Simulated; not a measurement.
Level of theory: DFT PBE, scalar-relativistic, plane waves, PAW. Cutoff 420 eV, Γ-centred meshes of about 0.25 Å⁻¹ or finer for metals and 0.3 Å⁻¹ for insulators (2π included), Gaussian smearing. Collinear spin where magnetic atoms keep a moment.

These are static total energies at zero pressure.

Two forms of NaLaMnMoO6 were relaxed alike.

A. (ferromagnetic moments up to 3.1 μB)

```cif
data_structure
_symmetry_space_group_name_H-M 'C2/c'
_symmetry_Int_Tables_number 15
_cell_length_a 7.5901
_cell_length_b 7.6976
_cell_length_c 8.2208
_cell_angle_alpha 90.000
_cell_angle_beta 90.320
_cell_angle_gamma 90.000
_cell_volume 480.30
loop_
_atom_site_label
_atom_site_type_symbol
_atom_site_symmetry_multiplicity
_atom_site_Wyckoff_symbol
_atom_site_fract_x
_atom_site_fract_y
_atom_site_fract_z
_atom_site_occupancy
Na1 Na 4 e 0.50000 0.99381 0.75000 1
La1 La 4 e 0.50000 0.48797 0.75000 1
Mn1 Mn 4 d 0.25000 0.25000 0.50000 1
Mo1 Mo 4 c 0.25000 0.75000 0.50000 1
O1 O 8 f 0.29731 0.75491 0.73247 1
O2 O 8 f 0.49927 0.21952 0.54831 1
O3 O 8 f 0.79684 0.99809 0.49954 1
```

B. (ferromagnetic moments up to 3.9 μB)

```cif
data_structure
_symmetry_space_group_name_H-M 'Cm'
_symmetry_Int_Tables_number 8
_cell_length_a 9.9556
_cell_length_b 5.7629
_cell_length_c 5.5235
_cell_angle_alpha 90.000
_cell_angle_beta 123.416
_cell_angle_gamma 90.000
_cell_volume 264.52
loop_
_atom_site_label
_atom_site_type_symbol
_atom_site_symmetry_multiplicity
_atom_site_Wyckoff_symbol
_atom_site_fract_x
_atom_site_fract_y
_atom_site_fract_z
_atom_site_occupancy
Na1 Na 2 a 0.99482 0.00000 0.49994 1
La1 La 2 a 0.75307 0.00000 0.78825 1
Mn1 Mn 2 a 0.25016 0.00000 0.19811 1
Mo1 Mo 2 a 0.49867 0.00000 0.99722 1
O1 O 2 a 0.30339 0.00000 0.61396 1
O2 O 4 b 0.57876 0.24974 0.87649 1
O3 O 4 b 0.41594 0.22036 0.15354 1
O4 O 2 a 0.71050 0.00000 0.34246 1
```

Question: Which form is favoured at zero pressure, and by what margin per atom?

Answer: A is lower, by 104 meV/atom. A has space group C2/c (No. 15), 12.0 Å³/atom and no gap on its mesh; B has space group Cm (No. 8), 13.2 Å³/atom and a gap of 0.90 eV. Counting O atoms around La, Mn, Mo and Na (those within 1.25 times the shortest such distance or 1.15 times the sum of covalent radii; a plus sign parts nearer from farther groups), A has Na 4+8, La 10, Mn 4+2, Mo 6 and B has Na 5+1, La 5, Mn 5, Mo 6. The denser one is the lower, and pressure would at first widen the difference. In A, Na has 4 O at 2.40 Å, 8 O at 2.95–3.06 Å, 4 Mo at 3.36–3.43 Å, 4 Mn at 3.37–3.42 Å and 4 La at 3.80–3.89 Å; La has 8 O at 2.57–2.65 Å, 2 O at 2.89 Å, 2 O at 3.33 Å, 4 Mn at 3.34–3.45 Å, 4 Mo at 3.35–3.44 Å and 4 Na at 3.80–3.89 Å; Mn is surrounded by 4 O at 1.94–1.95 Å, 2 O at 2.23 Å, 4 La at 3.34–3.45 Å and 4 Na at 3.37–3.42 Å; Mo has 6 O at 1.94–1.97 Å, 4 La at 3.35–3.44 Å and 4 Na at 3.36–3.43 Å; around O on its first site lie 1 Mo at 1.94 Å, 1 Mn at 2.23 Å, 1 Na at 2.40 Å, 1 La at 2.57 Å, 8 O at 2.73–3.01 Å, 1 La at 2.89 Å and 1 Na at 3.03 Å; 2 more sites not described. In B, Na has 4 O at 2.28 Å, 1 O at 2.46 Å, 1 O at 2.78 Å, 1 Mn at 3.25 Å, 1 La at 3.29 Å, 3 Mn at 3.54–3.73 Å, 3 La at 3.54–3.60 Å and 2 O at 3.70 Å; La has 5 O at 2.26–2.50 Å, 2 O at 3.16 Å, 1 Na at 3.29 Å, 1 Mo at 3.31 Å, 3 O at 3.31–3.33 Å, 2 O at 3.49 Å, 3 Mo at 3.54–3.65 Å, 3 Na at 3.54–3.60 Å and 2 Mn at 3.67 Å; around Mn lie 1 O at 2.05 Å, 4 O at 2.19–2.20 Å, 2 O at 3.07 Å, 1 Mo at 3.22 Å, 1 Na at 3.25 Å, 3 Na at 3.54–3.73 Å, 5 O at 3.55–3.65 Å, 3 Mo at 3.57–3.68 Å and 2 La at 3.67 Å; around Mo lie 6 O at 1.91–1.95 Å, 1 Mn at 3.22 Å, 1 La at 3.31 Å, 3 La at 3.54–3.65 Å and 3 Mn at 3.57–3.68 Å; O on a site of symmetry m is surrounded by 1 Mo at 1.93 Å, 1 Mn at 2.05 Å, 4 O at 2.70–2.84 Å and 1 Na at 2.78 Å; 3 more sites not described. Both come from trial cells of a structure search.

Kohn–Sham gaps at this level usually fall short of measured ones. No Hubbard U is applied to the 3d shell of Mn. Another magnetic order may lie lower. In such compounds a missing gap is often an artefact of a semilocal functional without U, since the open shell pins the Fermi level. Cells relaxed within their symmetry can be saddle points.

Of two of the runs behind this (PBE cell relaxation; inputs of 10 to 20 atoms), the shorter took 50 s of wall time and the longer 14 min, on 1 to 16 threads of Intel Xeon 6975P-C (Granite Rapids). Launch command of the longer: `dft run input.yaml --threads 1 --pin off --max-ram 2816MiB --backend cpu --events-out ev --progress --plain --runs-dir out`. The hosts were shared, so the times are rough. The program was a development build.
